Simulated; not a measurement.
## Relaxing BH3

These are results of DFT PBE, scalar-relativistic, plane waves, PAW, not measurements.

BH3 was placed on the Li3N structure type (P6/mmm, No. 191), with B in place of N, H in place of Li, at a guessed volume.

The final relaxation ran on this input, with the default PAW datasets:

```yaml
crystal:
  lattice:
    - [2.8072175565, 0.0, 0.0]
    - [-1.4036087782, 2.4311217178, 0.0]
    - [0.0, 0.0, 2.8356178854]
  atoms:
    - { symbol: B, position: [0.0, 0.0, 0.0] }
    - { symbol: H, position: [0.0, 0.0, 0.5] }
    - { symbol: H, position: [0.3333333333, 0.6666666667, 0.0] }
    - { symbol: H, position: [0.6666666667, 0.3333333333, 0.0] }
basis:
  ecutwfc: 420
kpoints:
  mp_grid: { grid: [18, 18, 16] }
hamiltonian:
  xc: pbe
scf:
  occupations: { method: gaussian, width: 0.1 }
output:
  forces: true
  stress: true
  eigenvalues: true
  write_density: true
  write_potential: true
  elf: true
  volumetric_format: npy
relax:
  adjacent_minimum: "off"
  f_tol: 0.01
  max_steps: 80
  cell: { stress_tol: 0.05 }
```

Launched as:

```bash
dft run input.yaml --threads 1 --pin off --max-ram 2560MiB --backend cpu --events-out ev --progress --plain --runs-dir out
```

It took 7.1 s on 1 thread of Intel(R) Xeon(R) 6975P-C (Granite Rapids) (shared host), peak memory 0.38 GiB.

End of the output:

```
SCF converged after 3 iterations
Free energy (F): -200.252807 eV
Harris-Foulkes:  -200.252807 eV  (|F-HF|=7.79e-12)
Internal energy: -200.250240 eV  (E = F + TS)
E sigma→0 (E₀):  -200.251524 eV
Entropy (-TS):   -0.002567 eV (-0.642 meV/atom)
Fermi energy:    4.947021 eV
--- Per-component energies (eV) ---
  E_band       = -11.411659
  E_kinetic    = 84.327909
  E_local      = -59.594622  (includes V_loc(G=0)·N_el)
  E_nonlocal   = 17.009366
  E_hartree    = 11.304755
  E_xc         = -57.915524
  E_vxc        = -71.598835  (∫ρ·V_xc dr)
  E_paw        = -79.738147  (= ΣΔE_a)
  E_vpaw       = -4.161750  (= ΣTr[D̂ρ^β])
  E_aug_tail   = -0.003247  (compensation charges beyond the density's cutoff)
  E_ewald      = -115.640731
  E_smearing   = -0.002567  (= −TS)
  E_closure    = 0.000000  (closes the sum)
  Σ components = -200.252807   (vs F -200.252807, Δ=0.00e0)
--- Forces (eV/Å), atoms counted from 1 ---
  atom   1  B      0.00000000     0.00000000     0.00000000
  atom   2  H      0.00000000     0.00000000     0.00000000
  atom   3  H      0.00000000     0.00000000     0.00000000
  atom   4  H      0.00000000     0.00000000     0.00000000
  max |Σ_I F_I| component: 2.31e-18 eV/Å
--- Stress (GPa, compression-positive) ---
        0.014704       0.000000       0.000000
        0.000000       0.014704       0.000000
        0.000000       0.000000       0.002345
  P = ⅓ Tr σ = 0.0106 GPa (0.106 kbar)
--- Relaxed structure (3 steps of the walk, 3 accepted, 1 SCFs on fresh bases) ---
  F+E_penalty+E_count = -200.25280747 eV   max|allowed force component| = 6.216e-18 eV/Å   (the final SCF, on the basis selected at the relaxed cell)
  cell:  # Å, volume = 19.3754 Å³
    - [2.811322, 0.000000, 0.000000]
    - [-1.405661, 2.434676, 0.000000]
    - [0.000000, 0.000000, 2.830738]
  atoms:
    - { symbol: B, position: [0.000000, 0.000000, 0.000000] }
    - { symbol: H, position: [0.000000, 0.000000, 0.5] }
    - { symbol: H, position: [0.333333, 0.666667, 0.000000] }
    - { symbol: H, position: [0.666667, 0.333333, 0.000000] }
```

Total energies depend on the potentials used, so only differences within one code and one set of settings carry meaning.

The result has space group P6/mmm (No. 191). B has 2 H at 1.42 Å and 6 H at 1.62 Å; H on Wyckoff site b (1 atom of the primitive cell) is coordinated by 2 B at 1.42 Å; H on Wyckoff site c (2 atoms of the primitive cell) has 3 B at 1.62 Å and 3 H at 1.62 Å.

Against the elements it lies at 0.82 eV/atom. Formation energies are uncorrected and refer to the elements' standard structures at the same level (H₂ as a molecule).

For metals, differences of a few meV/atom aren't resolved. Weakly bound directions are ill-defined at this level, which has no dispersion term.

A later test with randomly moved atoms lowered the energy by 675 meV/atom on a coarse mesh, so it isn't stable against such moves and is likely a saddle point held by symmetry.